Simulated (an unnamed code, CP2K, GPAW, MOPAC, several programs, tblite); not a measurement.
# BaSrO2: cheap methods against density-functional theory

How much accuracy does each second buy? BaSrO2 is computed with 10 methods, from the cheapest up to r2SCAN.

Method: no spin polarisation, static lattice; gaps from single points on the cell relaxed beforehand with r²SCAN, in MOPAC, tblite, CP2K, GPAW, the unnamed code (versions at each run).

### 1 Starting point

Symmetry: R-3m, No. 166, trigonal system. The conventional cell has a = 3.776 Å, b = 3.776 Å, c = 18.620 Å, α = 90.00°, β = 90.00°, γ = 120.00°. Ba (site symmetry -3m) has 6 O at 2.73 Å as nearest neighbours. Around Sr (site symmetry -3m) lie 6 O at 2.62 Å. O (site symmetry 3m) is surrounded by 3 Sr at 2.62 Å and 3 Ba at 2.73 Å.

Structure file:

```cif
data_structure
_symmetry_space_group_name_H-M 'P 1'
_symmetry_Int_Tables_number 1
_cell_length_a 6.5784
_cell_length_b 6.5784
_cell_length_c 6.5784
_cell_angle_alpha 33.355
_cell_angle_beta 33.355
_cell_angle_gamma 33.355
_cell_volume 76.63
loop_
_atom_site_label
_atom_site_type_symbol
_atom_site_fract_x
_atom_site_fract_y
_atom_site_fract_z
_atom_site_occupancy
Ba1 Ba 0.00000 0.00000 0.00000 1
Sr1 Sr 0.50000 0.50000 0.50000 1
O1 O 0.75518 0.75518 0.75518 1
O2 O 0.24482 0.24482 0.24482 1
```

The structure type (database structure) is imposed and need not be the compound's stable one.

**Question.** The methods are PM6, PM7, GFN2-xTB (tblite), PBE/DZVP, PBE/single-zeta, PBE/SZV, coarse PBE, GLLB-SC, PBE, r2SCAN. What gap does r2SCAN give on this cell, and which other methods (full PBE left aside) come nearest to r2SCAN and farthest in gap?

| quantity | value |
| --- | --- |
| r2SCAN | gap 3.03 eV, 19.16 Å³/atom, B₀ 84 GPa |
| gap: nearest and farthest of the other methods | PBE/DZVP (-0.38 eV), GFN2-xTB (tblite) (-3.03 eV) |

What this shows: Among the 7 methods compared for the gap (full PBE left aside), PBE/DZVP is nearest to r2SCAN and GFN2-xTB (tblite) farthest. A minimal basis or a coarse cutoff and mesh shifts results by its own error, so closeness to r2SCAN can be chance. Cluster runs see only the k-points that fold onto the zone centre, so their gaps can miss the band edges. GLLB-SC is compared with its derivative discontinuity added. PM6 ended in an unphysical state and is left out of the comparison. No volume is given for PM7, GFN2-xTB (tblite), PBE/single-zeta, PBE/SZV, coarse PBE, which can hide a larger miss. CPU times: 1.4 s (coarse PBE); r2SCAN itself, 18 s. GFN2-xTB (tblite) disagrees with r2SCAN even on whether there is a gap. r2SCAN is a yardstick, not the truth: it usually gives gaps below the measured ones. Spin-orbit coupling is left out throughout.

Hardware used for the timed runs behind this: 1 to 2 threads of Arm Neoverse V1. The hosts were shared, and the unnamed code was a development build.
